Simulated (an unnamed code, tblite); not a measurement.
# Ag₂BrCl with GFN1-xTB from a Python script

These are simulated results from tblite 0.8.0, not measurements. The cell was built from a prototype and was relaxed with r2SCAN in plane waves (unnamed code). It may be hypothetical. All runs are without spin polarisation.

The symmetry is R-3m (No. 166, trigonal); a = 4.015 Å, c = 19.552 Å in the conventional setting, 22.75 Å³ an atom. Cl is surrounded by 6 Ag at 2.79 Å; Br is surrounded by 6 Ag at 2.87 Å; Ag is surrounded by 3 Cl at 2.79 Å and 3 Br at 2.87 Å.

tblite solves periodic systems at the zone centre alone, so the script builds a cluster of 3×3×1 conventional cells (108 atoms), which folds in a coarse mesh of k points.

run.py reads:

```python
import json
from ase import Atoms
from ase.build import make_supercell
from ase.units import Bohr, GPa, Hartree
from tblite.interface import Calculator

atoms = Atoms(['Cl', 'Br', 'Ag', 'Ag'],
              cell=[[2.00768082, 1.15913506, 6.51735349], [-2.00768082, 1.15913506, 6.51735349], [0.0, -2.31827013, 6.51735349]],
              scaled_positions=[[1.0, 0.0, 0.0], [0.5, 0.5, 0.5], [0.253613264, 0.253613264, 0.253613264], [0.746386736, 0.746386736, 0.746386736]],
              pbc=True)
cluster = make_supercell(atoms, [[3, -3, 0], [0, 3, -3], [1, 1, 1]])
calc = Calculator('GFN1-xTB', cluster.numbers, cluster.positions / Bohr, lattice=cluster.cell[:] / Bohr, periodic=cluster.pbc)
calc.set('temperature', 0.02 / Hartree)
calc.set('max-iter', 150)
res = calc.singlepoint()
levels = res.get('orbital-energies') * Hartree
nv = round(res.get('orbital-occupations').sum() / 2)
cells = len(cluster) // len(atoms)
out = {'energy_per_cell': res.get('energy') * Hartree / cells, 'homo': levels[nv - 1], 'lumo': levels[nv],
       'stress': (-res.get('virial') * Hartree / cluster.get_volume() / GPa).tolist(), 'charges': res.get('charges')[:len(atoms)].tolist(), 'electrons': 2 * nv / cells}
json.dump(out, open('results.json', 'w'))
for key, value in out.items():
    print(key, value)
```

Command: `python run.py`.

What it printed:

```
------------------------------------------------------------
  cycle        total energy    energy error   density error
------------------------------------------------------------
      1     -425.9505927575  -4.2511010E+02   9.2804412E-01
      2     -428.4455380279  -2.4949453E+00   5.3349334E-01
      3     -427.1295662723   1.3159718E+00   3.2197798E-01
      4     -430.7541949328  -3.6246287E+00   4.8181694E-02
      5     -430.7546950804  -5.0014757E-04   9.0240226E-03
      6     -430.7620231983  -7.3281179E-03   5.6218176E-03
      7     -430.7630188261  -9.9562781E-04   1.1247318E-03
      8     -430.7630749660  -5.6139965E-05   4.4814066E-05
      9     -430.7630749718  -5.7991656E-09   3.2664819E-05
     10     -430.7630750110  -3.9193537E-08   1.1832691E-06
------------------------------------------------------------

energy_per_cell -434.1355673766032
homo -8.526487519167649
lumo -6.750224533555279
stress [[2.0860575086900135, -0.0001171541144750797, 1.3235575582404e-07], [-0.00011715411447515582, 2.0859221857058854, 7.49640959736582e-07], [1.323557558677736e-07, 7.496409597309683e-07, 1.955516940941403]]
charges [-0.2918717022179591, -0.1672538998089278, 0.22956269113882466, 0.22956368781453618]
electrons 36.0
```

The cycle table is in hartree for the whole cluster, and the lines after it are in eV (the energy for one cell). The printed stress is in GPa and positive in compression, and the pressure is its mean diagonal.

GFN1-xTB gives a gap of 1.78 eV. On the same cell, plane-wave PBE (unnamed code, 8×8×8 k points and the special points) gives a gap of 0.74 eV and r2SCAN a gap of 1.32 eV; on shared hosts these took about 8.2 and 22 core-seconds on the 4-atom cell. Semilocal gaps usually lie below measured ones. xTB was fitted to molecules, so gaps, charges and pressures of solids can be far off, and the gap also depends on the size of the cluster.

The same script was run on cells scaled at fixed shape and fractional coordinates:

```
volume (Å³/atom)  energy (meV/atom)  pressure (GPa, positive in compression)  gap (eV)
           20.02              123.7                                    13.88      1.62
           21.39               36.9                                     6.92      1.71
           22.75                0.0                                     2.04      1.78
           24.12               -2.0                                    -1.37      1.83
           25.48               20.5                                    -3.76      1.87
```

A Birch-Murnaghan fit puts the minimum at 23.51 Å³/atom, 3.3 % above the given cell, with a bulk modulus of 57.3 GPa at fixed shape.

xTB was fitted mostly to molecules, and a small cluster samples few k points, so gaps, pressures and kinks along a curve can be far from a solid's.

Spin-orbit coupling is left out.
